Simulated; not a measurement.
**Nb started on a Ga site and Nb started on a Ga site, 5.51 Å apart on the ideal sites in zincblende GaN, 64 atoms, charge 0**

All numbers come from an electronic-structure code (PAW, plane waves, no spin–orbit coupling) at the single k point (¼, ¼, ¼) without its symmetry partners. The atoms were relaxed with PBEsol in a fixed cell; other functionals are single points on those atoms unless said otherwise. The valence top and gap of the host come from its small cell on a dense mesh, with the band extrema sought between the mesh points, lined up by the mean potential, PBEsol gap 1.70 eV, r²SCAN gap 2.17 eV.

Cell: a = 8.996 Å, b = 8.996 Å, c = 8.996 Å, α = 90.00°, β = 90.00°, γ = 90.00°.

Nearest atoms after relaxation, from the placed atom (for vacancies from the middle of the vacant sites): N at 1.97 Å, N at 1.99 Å, N at 2.06 Å, N at 2.06 Å, Ga at 3.12 Å, Ga at 3.12 Å, Ga at 3.12 Å, Ga at 3.13 Å.

Chemical potentials μ are those of reference phases of the elements at zero temperature by the same functional (the usual solids, diamond for C, grey Sn, and the molecules H2, N2, O2, F2, Cl2, Br2 and S8).

| functional | E(defect) − E(host) − Σ nμ + q·E_VBM (eV) | monopole (eV) | alignment (eV) | formation energy at E_F = VBM (eV) | moment (μB) | wall time, shared host |
| --- | --- | --- | --- | --- | --- | --- |
| PBEsol | 4.72 | 0.00 | 0.00 | 4.72 | 2.0 | 12 s on NVIDIA GB200 (relaxation) |
| r²SCAN | 4.77 | 0.00 | 0.00 | 4.77 | 2.0 (absolute 3.5) | 14 s on NVIDIA GB200 |

r²SCAN one-electron levels near the gap (the ten most localised at most), from the host's valence top:

| level (eV) | spin | filling | atoms sharing it | element of the atom with most weight |
| --- | --- | --- | --- | --- |
| -0.15 | down | 1.00 | 37.8 | spread |
| -0.14 | up | 1.00 | 37.3 | spread |
| -0.13 | up | 1.00 | 37.0 | spread |
| -0.13 | down | 1.00 | 37.1 | spread |

All elements are taken at their own reference at once; growth conditions shift these energies, within the limits that competing phases set.

One k point and a cell of this size can leave errors of several tenths of an eV in such numbers.
